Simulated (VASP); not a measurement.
# LaTe: single point with PBEsol

Crystal: LaTe.

```
La Te
1.0
     0.00000    3.19485    3.19485
     3.19485    0.00000    3.19485
     3.19485    3.19485    0.00000
La Te
1 1
Direct
  0.00000 0.00000 0.00000
  0.50000 0.50000 0.50000
```

The cell was built by a generator and needn't be a form met in nature.

```
Program                : VASP 6.6.1
Task                   : single point
Functional             : PBEsol
Potentials or basis    : VASP PAW PBE potentials, release 64 (La, Te)
Cutoff                 : 520 eV
k mesh                 : 12 × 12 × 12
Occupations            : gaussian, width 0.05 eV
Spin                   : no spin polarisation
Dipole correction      : no
Further INCAR settings : ALGO = Normal; EDIFF = 1e-06; NBANDS = 16
```

```yaml
Pressure: 0.0 GPa
Band_gap_on_the_k_mesh: none (metal or under the smearing width)
```

Levels at points of the mesh, in eV from the Fermi level:
```
           k point  band 7  band 8  band 9  band 10  band 11  band 12
(0.00, 0.00, 0.00)   -2.30   -2.30   -0.07    -0.07    -0.07     0.63
(0.50, 0.00, 0.00)   -3.96   -3.96    0.83     1.26     1.26     1.50
(0.50, 0.50, 0.00)   -2.71   -2.71   -1.71     1.37     1.37     1.46
```

Wall time 76 s on 1 thread of Intel(R) Xeon(R) Platinum 8488C (Sapphire Rapids), on a shared host, peak memory 0.27 GiB.

Caveat: the PAW data sets were made with another functional, which shifts forces and pressure a little. The run has no spin-orbit coupling, so splittings on La, Te are missing.
